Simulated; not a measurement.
Si, simple cubic: geometry optimisation

Level of theory: DFT, RPBE, plane waves (420 eV) with PAW, scalar-relativistic. The PAW files were generated under PBE, with cores re-solved for the functional.

k-point mesh 12×12×12, Fermi-Dirac smearing 0.1 eV, no spin polarisation. Cell and atoms relax.

Starting structure:

```yaml
crystal:
  lattice:
    - [2.53117, 0.00000, 0.00000]
    - [0.00000, 2.53117, 0.00000]
    - [0.00000, 0.00000, 2.53117]
  atoms:
    - { symbol: Si, position: [0.00000, 0.00000, 0.00000] }
```

Problem. What cell does the relaxation end in?

Solution. Pm-3m with a = 2.542 Å; 16.42 Å³ per atom against 16.22 at the start (1.3 %).

Problem. How much energy does the relaxation gain?

Solution. 0.8 meV per atom.

Run time: the RPBE relaxation behind this needed 1.2 s (wall time) on 2 threads (processor not recorded). The program was a development build.
